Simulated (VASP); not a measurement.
# GaP (P6_3mc) in VASP: a series of runs, part 2 of 2

VASP 6.6.1. Earlier steps stand in the parts before.

## 3. Single point, r2SCAN (uniaxial_z strain +2.2%)

Contents of POSCAR:

```
GaP
1.0
    3.8421141791      0.0000000000      0.0000000000
   -1.9210570896      3.3273684833      0.0000000000
    0.0000000000      0.0000000000      6.4744997084
Ga P
2 2
Direct
    0.3333333333      0.6666666667      0.0017396478
    0.6666666667      0.3333333333      0.5017396478
    0.3333333333      0.6666666667      0.3732603522
    0.6666666667      0.3333333333      0.8732603522
```

Contents of INCAR.step1:

```
SYSTEM = GaP
  PREC = Accurate
  ENCUT = 520
  ISMEAR = 0
  SIGMA = 0.01
  LREAL = .FALSE.
  LASPH = .TRUE.
  NELM = 100
  NBANDS = 26
  GGA = PE
  ALGO = Normal
  EDIFF = 1E-4
  LWAVE = .TRUE.
  LCHARG = .FALSE.
```

Contents of INCAR.step2:

```
SYSTEM = GaP
  PREC = Accurate
  ENCUT = 520
  EDIFF = 1E-6
  ISMEAR = 0
  SIGMA = 0.01
  LREAL = .FALSE.
  LASPH = .TRUE.
  NELM = 100
  ALGO = Normal
  ISIF = 2
  LWAVE = .FALSE.
  LCHARG = .FALSE.
  METAGGA = R2SCAN
  LMIXTAU = .TRUE.
  NBANDS = 26
  ISTART = 1
```

Contents of KPOINTS:

```
regular mesh
0
G
  12 12 4
  0 0 0
```

Potentials or basis: VASP PAW PBE potentials, release 64 (Ga_d, P).

The run is started by

```bash
> cat potpaw_PBE.64/Ga_d/POTCAR potpaw_PBE.64/P/POTCAR > POTCAR
> cp INCAR.step1 INCAR
> mpirun -np 1 vasp_std > vasp.out
> cp INCAR.step2 INCAR
> mpirun -np 1 vasp_std > vasp.out
```

OUTCAR:

```text
SYSTEM = GaP
   PREC = Accurate
   ENCUT = 520
   EDIFF = 1E-6
   ISMEAR = 0
   LREAL = .FALSE.
   LASPH = .TRUE.
   NELM = 100
   ISIF = 2
   METAGGA = R2SCAN
   ISTART = 1

 ion  position               nearest neighbor table
   1  0.333  0.667  0.002-   4 2.37   4 2.37   4 2.37   3 2.41
   2  0.667  0.333  0.502-   3 2.37   3 2.37   3 2.37   4 2.41
   3  0.333  0.667  0.373-   2 2.37   2 2.37   2 2.37   1 2.41
   4  0.667  0.333  0.873-   1 2.37   1 2.37   1 2.37   2 2.41

  LATTYP: Found a hexagonal cell.
 ALAT       =     3.8421141791
 C/A-ratio  =     1.6851398492

  Lattice vectors:

 A1 = (   3.8421141791,   0.0000000000,   0.0000000000)
 A2 = (  -1.9210570896,   3.3273684833,   0.0000000000)
 A3 = (   0.0000000000,   0.0000000000,   6.4744997084)

Analysis of symmetry for initial positions (statically):
=====================================================================
 Subroutine PRICEL returns:
 Original cell was already a primitive cell.

 Routine SETGRP: Setting up the symmetry group for a
 hexagonal supercell.

 Subroutine GETGRP returns: Found 12 space group operations
 (whereof  6 operations were pure point group operations)
 out of a pool of 24 trial point group operations.

The static configuration has the point symmetry C_3v.
 The point group associated with its full space group is C_6v.

Analysis of symmetry for dynamics (positions and initial velocities):
=====================================================================
 Subroutine PRICEL returns:
 Original cell was already a primitive cell.

 Routine SETGRP: Setting up the symmetry group for a
 hexagonal supercell.

 Subroutine GETGRP returns: Found 12 space group operations
 (whereof  6 operations were pure point group operations)
 out of a pool of 24 trial point group operations.

The dynamic configuration has the point symmetry C_3v.
 The point group associated with its full space group is C_6v.

 Subroutine INISYM returns: Found 12 space group operations
 (whereof  6 operations are pure point group operations),
 and found     1 'primitive' translations
[... 121 lines left out ...]
  Fermi-wavevector in a.u.,A,eV,Ry     =   1.240366  2.343952 20.932671  1.538508
  Thomas-Fermi vector in A             =   2.374810
   LORBIT       =      0    0 simple, 1 ext, 2 COOP (PROOUT), +10 PAW based schemes
   METAGGA = R2SCAN    functional components
   LHFCALC =     F    Hartree Fock is set to
   AEXX    =    0.0000 exact exchange contribution
   IVDW    =     0    specifies the selected vdW correction
   LEPSILON=     F    determine dielectric tensor
   LRPA    =     F    only Hartree local field effects (RPA)
 non-spin polarized calculation
 Gauss-broadening in eV      SIGMA  =   0.01
  energy-cutoff  :      520.00
  volume of cell :       82.77
 maximum number of plane-waves:      2246
 NGX is ok and might be reduce to    30
   NGX = 15   NGY = 15   NGZ = 25

 number of electron      36.0000000 magnetization

 Free energy of the ion-electron system (eV)
  ---------------------------------------------------
  ext. energy  EPLUGINS =         0.00000000
  ---------------------------------------------------
  free energy    TOTEN  =       -42.86688538 eV

  energy without entropy =      -42.86688538  energy(sigma->0) =      -42.86688538

 E-fermi :   4.4705     XC(G=0): -10.4379

 val. band max:        4.3861944976   @ k =   0.0000   0.0000   0.0000
 cond. band min:       6.1985626874   @ k =   0.4167   0.0000   0.2500
 fundamental gap:      1.8123681898
 Fermi energy:         4.4705373772

 k-point     1 :       0.0000    0.0000    0.0000
  band No.  band energies     occupation
      1     -10.7980      2.00000
      2     -10.7191      2.00000
      3     -10.7176      2.00000
      4     -10.7176      2.00000
      5     -10.7032      2.00000
      6     -10.7032      2.00000
[... 685 lines left out ...]
     25      12.9382      0.00000
     26      12.9927      0.00000

 [... further k-points ...]

------------------------ aborting loop because EDIFF is reached ----------------------------------------

  FORCE on cell =-STRESS in cart. coord.  units (eV):
  Direction    XX          YY          ZZ          XY          YZ          ZX
  --------------------------------------------------------------------------------------
  -------------------------------------------------------------------------------------
  Total       -0.3712859     -0.3712859     -2.1488378      0.0000000      0.0000000      0.0000000
  in kB       -7.1869013     -7.1869013    -41.5945888      0.0000000      0.0000000      0.0000000
  external PRESSURE =     -18.6561305 kB  Pullay stress =       0.0000000 kB

 VOLUME and BASIS-vectors are now :
 -----------------------------------------------------------------------------
  energy-cutoff  :      520.00
  volume of cell :       82.77
      direct lattice vectors                 reciprocal lattice vectors
     3.842114179  0.000000000  0.000000000     0.260273369  0.150268899  0.000000000
    -1.921057090  3.327368483  0.000000000     0.000000000  0.300537799  0.000000000
     0.000000000  0.000000000  6.474499708     0.000000000  0.000000000  0.154452088

 POSITION                                       TOTAL-FORCE (eV/Angst)
 -----------------------------------------------------------------------------------
     -0.00000      2.21825      0.01126         0.000000     -0.000000     -0.006727
      1.92106      1.10912      3.24851        -0.000000     -0.000000     -0.006727
     -0.00000      2.21825      2.41667         0.000000      0.000000      0.006727
      1.92106      1.10912      5.65392         0.000000     -0.000000      0.006727
 -----------------------------------------------------------------------------------
    total drift:                               -0.000000      0.000000     -0.022526

  FREE ENERGIE OF THE ION-ELECTRON SYSTEM (eV)
  ---------------------------------------------------
  free  energy   TOTEN  =       -42.8668853771 eV

  energy  without entropy=      -42.8668853771  energy(sigma->0) =      -42.86688538
```

Run time: 3.4 min. Hardware: 1 thread of Intel Xeon 6975P-C (Granite Rapids), shared host; peak memory 0.27 GiB.

Results:

| Property | Result |
| --- | --- |
| Free energy | -42.8669 eV |
| Pressure | -1.9 GPa |
| Largest force | 0.007 eV/Å |
| Band gap on the k mesh | 1.81 eV, indirect (least direct gap 1.88 eV) |

Forces on the atoms (eV/Å):
```
Ga   0.000  0.000 -0.007
Ga   0.000  0.000 -0.007
P    0.000  0.000  0.007
P    0.000  0.000  0.007
```

Caveat: the PAW data sets were made with another functional, which shifts forces and pressure a little. A k mesh can miss the band edges.
